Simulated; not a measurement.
## Energy ranking of Zn5CdS6 structures

Theory: DFT PBE, scalar-relativistic, plane waves, PAW. Settings: cutoff 420 eV, Γ-centred meshes spaced at most about 0.3 Å⁻¹ (2π included), Gaussian smearing. No spin polarisation.

The zero of energy is the elements' standard structures at the same level; no fitted shifts are applied.

These are static total energies at zero pressure. Larger cells and other orderings weren't all tried, so the list isn't exhaustive. Kohn–Sham gaps at this level usually fall short of measured ones. The reference form of S is held partly by dispersion forces, which this level lacks.

Invented guesses were relaxed alike, and ends that match in structure were merged. ΔE counts from the first row. Coordination counts S atoms around Cd and Zn (those within 1.25 times the shortest such distance or 1.15 times the sum of covalent radii, 1.27 where that leaves under three). The ends were matched against large subsets of the Crystallography Open Database and the Materials Project, so a missing match doesn't prove that a structure is unreported.

| # | reached from | type and space group | atoms | Å³/atom | coordination | ΔE (meV/atom) | gap on mesh (eV) | in databases | checks |
| --- | --- | --- | --- | --- | --- | --- | --- | --- | --- |
| 1 | Zn and Cd ordered on wurtzite sites | P31m (No. 157) | 12 | 21.1 | Zn 4, Cd 4 | 0 | 1.84 | no match | no imaginary mode at Γ (other wave vectors untested) |
| 2 | Zn and Cd ordered on zinc blende sites | P3m1 (No. 156) | 12 | 21.1 | Zn 4, Cd 4 | 8 | 1.53 | no match | - |
| 3 | Zn and Cd ordered on wurtzite sites | P3m1 (No. 156) | 12 | 21.1 | Zn 4, Cd 4 | 10 | 1.58 | no match | - |

The lowest: Space group P31m (No. 157), trigonal, a = 6.758 Å, c = 6.387 Å. Zn on a site of symmetry m has 4 S at 2.36–2.38 Å; Zn on a site of symmetry 3 is surrounded by 4 S at 2.34–2.37 Å; Cd is surrounded by 4 S at 2.54–2.56 Å; around S on a site of symmetry m lie 3 Zn at 2.34–2.36 Å and 1 Cd at 2.54 Å; S on a site of symmetry 3m has 3 Zn at 2.38 Å and 1 Cd at 2.56 Å; 1 more site not described. Its energy over the elements is −0.787 eV/atom. It lies below the elements, which doesn't yet make it stable against other compounds or structures. An observed structure of this formula, if there is one, may be missing.

```cif
data_structure
_symmetry_space_group_name_H-M 'P31m'
_symmetry_Int_Tables_number 157
_cell_length_a 6.7585
_cell_length_b 6.7585
_cell_length_c 6.3872
_cell_angle_alpha 90.000
_cell_angle_beta 90.000
_cell_angle_gamma 120.000
_cell_volume 252.66
loop_
_atom_site_label
_atom_site_type_symbol
_atom_site_symmetry_multiplicity
_atom_site_Wyckoff_symbol
_atom_site_fract_x
_atom_site_fract_y
_atom_site_fract_z
_atom_site_occupancy
Zn1 Zn 3 c 0.66055 0.00000 0.99960 1
Zn2 Zn 2 b 0.66667 0.33333 0.50038 1
Cd1 Cd 1 a 0.00000 0.00000 0.50072 1
S1 S 3 c 0.64540 0.00000 0.36895 1
S2 S 1 a 0.00000 0.00000 0.90074 1
S3 S 2 b 0.66667 0.33333 0.87105 1
```

The second: Space group P3m1 (No. 156), trigonal, a = 3.897 Å, c = 19.229 Å. Zn on its first site has 4 S at 2.34–2.38 Å; around Zn on its second site lie 4 S at 2.35–2.38 Å; Cd is surrounded by 4 S at 2.50–2.55 Å; S on its first site has 1 Zn at 2.34 Å and 3 Cd at 2.50 Å; 8 more sites not described. Counting S atoms around Cd and Zn, the first and the second both have Zn 4, Cd 4. Shaken at random and relaxed again, row 1 came back. Shaken at random and relaxed again, row 3 came back. Cells without such a test can be saddle points. Some candidate types were left out of the draw beforehand, so a known form may be missing.
